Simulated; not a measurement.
Computed with an electronic-structure code, DFT PBE, scalar-relativistic, plane waves, PAW. All cells share a 420 eV cutoff and Γ-centred k meshes spaced at most about 0.3 Å⁻¹ (about 0.25 or finer for metals, 2π included). No spin polarisation.

Each guess is relaxed in cell and atoms at zero pressure, on a coarse mesh first where it starts far from rest and then on a converged one. The steps can't lower the symmetry of the start, but it can rise. Energies are static (0 K, no zero-point motion).

Two unrelaxed guesses for Ta5W:

A.

```yaml
crystal:
  lattice:
    - [2.87786, 0.00000, 0.00000]
    - [0.00000, 4.06991, 0.00000]
    - [0.00000, 0.00000, 8.63358]
  atoms:
    - { symbol: Ta, position: [0.00000, 0.00000, 0.83333] }
    - { symbol: Ta, position: [0.50000, 0.50000, 0.00000] }
    - { symbol: Ta, position: [0.00000, 0.00000, 0.16667] }
    - { symbol: Ta, position: [0.50000, 0.50000, 0.33333] }
    - { symbol: Ta, position: [0.50000, 0.50000, 0.66667] }
    - { symbol: W, position: [0.00000, 0.00000, 0.50000] }
```

B.

```yaml
crystal:
  lattice:
    - [1.61514, -2.28416, 0.00000]
    - [1.61514, 2.28416, 0.00000]
    - [0.00000, 0.00000, 13.70495]
  atoms:
    - { symbol: Ta, position: [0.00000, 0.00000, 0.16667] }
    - { symbol: Ta, position: [0.50000, 0.50000, 0.33333] }
    - { symbol: Ta, position: [0.00000, 0.00000, 0.50000] }
    - { symbol: Ta, position: [0.50000, 0.50000, 0.66667] }
    - { symbol: Ta, position: [0.00000, 0.00000, 0.83333] }
    - { symbol: W, position: [0.50000, 0.50000, 0.00000] }
```

Question: Which guess leads to the lower structure, and by how much?

Answer: B ends lower, by 206 meV/atom. A: Pmmm at 16.9 Å³/atom → Pmmm at 18.2 Å³/atom; B: Cmmm at 16.9 Å³/atom → Cmmm at 17.9 Å³/atom. Counting all near atoms (those within 1.25 times the shortest distance at each site; a plus sign parts nearer from farther groups; a slash parts the counts of unlike sites), the end of A has Ta 12/4+8, W 4+8 and the end of B has Ta 8+6, W 8+6. End of A. Conventional cell: a = 2.757 Å, b = 4.769 Å, c = 8.303 Å. Around Ta on a site of symmetry mm2 lie 1 W at 2.73 Å, 3 Ta at 2.76–2.83 Å and 8 Ta at 3.08–3.10 Å; around Ta on a site of symmetry mmm lie 4 Ta at 2.76–2.79 Å and 8 Ta at 3.10 Å; around W lie 2 Ta at 2.73 Å, 2 W at 2.76 Å and 8 Ta at 3.07 Å; 1 more site not described. End of B. Conventional cell: a = 3.284 Å, b = 4.675 Å, c = 13.954 Å. Ta on a site of symmetry mm2 is surrounded by 2 W at 2.78 Å, 6 Ta at 2.86–2.88 Å, 2 W at 3.24 Å and 4 Ta at 3.28–3.33 Å; Ta on a second site of symmetry mm2 is surrounded by 8 Ta at 2.86–2.88 Å and 6 Ta at 3.28–3.33 Å; W has 4 Ta at 2.78 Å, 4 W at 2.86 Å, 4 Ta at 3.24 Å and 2 W at 3.28 Å; 1 more site not described.

Ends held by symmetry can be saddle points. These runs have no spin–orbit coupling, which can matter for Ta and W.
